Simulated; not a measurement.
# Cu2Se (fluorite type): the cost of one run

Computed with an electronic-structure code (DFT, PBEsol, all-electron LAPW, scalar-relativistic, unless a step's input says otherwise).

**1. The starting structure**

The structure is cubic, space group Fm-3m (No. 225). Conventional cell: a = 5.719 Å, b = 5.719 Å, c = 5.719 Å, α = 90.00°, β = 90.00°, γ = 90.00°. Se (site symmetry m-3m) has 8 Cu at 2.48 Å as nearest neighbours. Cu (site symmetry -43m) has 4 Se at 2.48 Å as nearest neighbours.

Structure file:

```cif
data_structure
_symmetry_space_group_name_H-M 'Fm-3m'
_symmetry_Int_Tables_number 225
_cell_length_a 5.7189
_cell_length_b 5.7189
_cell_length_c 5.7189
_cell_angle_alpha 90.000
_cell_angle_beta 90.000
_cell_angle_gamma 90.000
_cell_volume 187.04
loop_
_atom_site_label
_atom_site_type_symbol
_atom_site_symmetry_multiplicity
_atom_site_Wyckoff_symbol
_atom_site_fract_x
_atom_site_fract_y
_atom_site_fract_z
_atom_site_occupancy
Se1 Se 4 a 0.00000 0.00000 0.00000 1
Cu1 Cu 8 c 0.75000 0.25000 0.75000 1
```

The file gives the conventional cell by its symmetry; the runs use the cell typed in the input.

Atoms are numbered in the order of the input: Se1, Se2, Se3, Cu4, Cu5, Cu6, Cu7, Cu8, Cu9.

**2. Bulk in the slab's orientation, LAPW**

The input, input.yaml:

```yaml
crystal:
  lattice:
    - [0.0, 2.859444492, -2.859444492]
    - [-2.859444492, 0.0, 2.859444492]
    - [5.7188889839, 5.7188889839, 5.7188889839]
  atoms:
    - { symbol: Se, position: [0.0, 0.0, 0.0] }
    - { symbol: Se, position: [0.333333333, 0.666666667, 0.333333333] }
    - { symbol: Se, position: [0.666666667, 0.333333333, 0.666666667] }
    - { symbol: Cu, position: [0.0, 0.0, 0.25] }
    - { symbol: Cu, position: [0.333333333, 0.666666667, 0.583333333] }
    - { symbol: Cu, position: [0.666666667, 0.333333333, 0.916666667] }
    - { symbol: Cu, position: [0.333333333, 0.666666667, 0.083333333] }
    - { symbol: Cu, position: [0.666666667, 0.333333333, 0.416666667] }
    - { symbol: Cu, position: [0.0, 0.0, 0.75] }
kpoints:
  mp_grid: { grid: [9, 9, 4] }
scf:
  occupations: { method: fermi_dirac, width: 0.1 }
hamiltonian:
  xc: pbesol
  pseudopotentials: { kind: all_electron, lapw: { basis_error: 0.001 } }
output:
  forces: true
  stress: true
  eigenvalues: true
```

Run with:

```bash
dft run input.yaml --threads 1 --pin off --max-ram 3584MiB --backend cpu --events-out ev --progress --plain --runs-dir out
```

**Question.** How long does this run take on 1 thread of Intel Xeon Platinum 8488C (Sapphire Rapids), shared host, and how much memory does it need?

About 3.2 min, with a peak of 1.5 GiB.
